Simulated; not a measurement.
## LaSi2: La vacancy

Computed with a plane-wave PAW code (scalar-relativistic, PAW set soft_2): PBEsol, no spin polarisation, 420 eV cutoff, k-mesh 3×3×3.

The relaxed host crystal (no gap at this level of theory):

```
La Si
1.0
    -2.13305    2.13305    6.92405
     2.13305   -2.13305    6.92405
     2.13305    2.13305   -6.92405
La Si
2 4
Direct
  0.00000 0.00000 0.00000
  0.75000 0.25000 0.50000
  0.41515 0.41515 0.00000
  0.16515 0.66515 0.50000
  0.33485 0.83485 0.50000
  0.58485 0.58485 0.00000
```

Supercell of 30 atoms, rows of the matrix [[2,1,3],[-1,2,1],[-1,-2,-2]] times the cell vectors; La vacancy at (0.000, 0.000, 0.000) in fractions of the cell above. Atoms are relaxed at the host's cell, from a start shaken by 0.05 Å near the defect.

Distances from the empty La site (Å), by shell of the perfect crystal:

| shell | perfect crystal | relaxed, charge 0 |
| --- | --- | --- |
| 4 Si | 3.13 | 3.09 |
| 8 Si | 3.24 | 3.21 (3.19 to 3.22) |

```json
{"charge": "0", "gap of the cell on the mesh (eV)": "0.00"}
```

Formation energy of the neutral defect: 4.04 eV, taking atoms from and to the elements' standard states (no corrections for gases), so it belongs to those chemical potentials alone.

Caveats: small supercell, so energies and levels can be off by tenths of an eV; one random start near the defect, so other minima are possible.

Wall time of the runs, where recorded: PBEsol single point (30 atoms), 2 s; PBEsol cell relaxation (6 atoms), 11 s; PBEsol relaxation (29 atoms), 39 s. They ran on 8 threads of AMD EPYC 9R45 (Zen 5). Launch command: `dft run input.yaml --threads 8 --pin off --max-ram 14336MiB --backend cpu --events-out ev --progress --plain --runs-dir out`. This isn't a like-for-like benchmark. The machines were shared with other jobs. The program was a development build.
